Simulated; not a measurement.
Trial structure of AlB2Sb3, not yet relaxed:

Space group P3m1 (No. 156). a = 3.853 Å, b = 3.853 Å, c = 9.438 Å, α = 90.00°, β = 90.00°, γ = 120.00°
| atom | site | symmetry | x | y | z |
| --- | --- | --- | --- | --- | --- |
| Al | 1a | 3m. | 0.0000 | 0.0000 | 0.2500 |
| B | 1c | 3m. | 0.6667 | 0.3333 | 0.5833 |
| B | 1b | 3m. | 0.3333 | 0.6667 | 0.9167 |
| Sb | 1a | 3m. | 0.0000 | 0.0000 | 0.0000 |
| Sb | 1c | 3m. | 0.6667 | 0.3333 | 0.3333 |
| Sb | 1b | 3m. | 0.3333 | 0.6667 | 0.6667 |

The calculation used an electronic-structure code, DFT PBE, scalar-relativistic, plane waves, PAW. Cutoff 420 eV; k points 6×6×2 on the computed 6-atom cell (Γ-centred); Gaussian smearing, width 0.10 eV; no spin polarisation.

Energies over the elements count from the elements' standard structures at the same level, with no fitted energy shifts.

Problem. What does a single point on this coarse mesh give?

Solution. The pressure is 10.8 GPa (the mean over three directions, positive in compression), the largest force is 3.91 eV/Å, and the energy is +0.59 eV/atom against the elements. The shortest distance is 2.36 Å.

Problem. How much does it gain on relaxing, and where does it end?

Solution. Relaxing gains about 0.23 eV/atom (the start's value is from the coarse mesh, so the gain is rough) in 12 ionic steps and ends at +0.36 eV/atom on the finer mesh. The symmetry stays P3m1 (No. 156). The volume per atom grows by 8.7 %, from 20.2 to 22.0 Å³. The shortest distance goes from 2.36 Å (Al–Sb and B–Sb) to 2.29 Å (B–Sb). Conventional cell: a = 3.922 Å, c = 9.900 Å. Al is surrounded by 4 Sb at 2.55–2.69 Å; B on its first site has 4 Sb at 2.30–2.37 Å; Sb on its first site is surrounded by 3 B at 2.38 Å and 1 Al at 2.69 Å; 3 more sites not described.

The last run used a 12×12×4 mesh (in the run's order of axes) for its 6-atom cell and Gaussian smearing of 0.10 eV. Spin–orbit coupling, which can matter for Sb, is left out. The relaxation can't lower the symmetry of the start. A structure relaxed within its symmetry needn't be a true minimum. Another cell of AlB2Sb3 relaxed alike, in I-4m2, lies 25 meV/atom lower, so this cell isn't the stable form at this level.

Wall time of the runs with 6 atoms in the input, where recorded: PBE single point, 3.2 s; PBE cell relaxation (3 runs), 25 s to 3.6 min each. They ran on one thread of Intel Xeon Platinum 8488C (Sapphire Rapids). Launch command: `dft run input.yaml --threads 1 --pin off --max-ram 2560MiB --backend cpu --events-out ev --progress --plain --runs-dir out`. The times give a sense of scale, and aren't a controlled comparison. The hosts were shared, so the times are rough. The program was a development build.
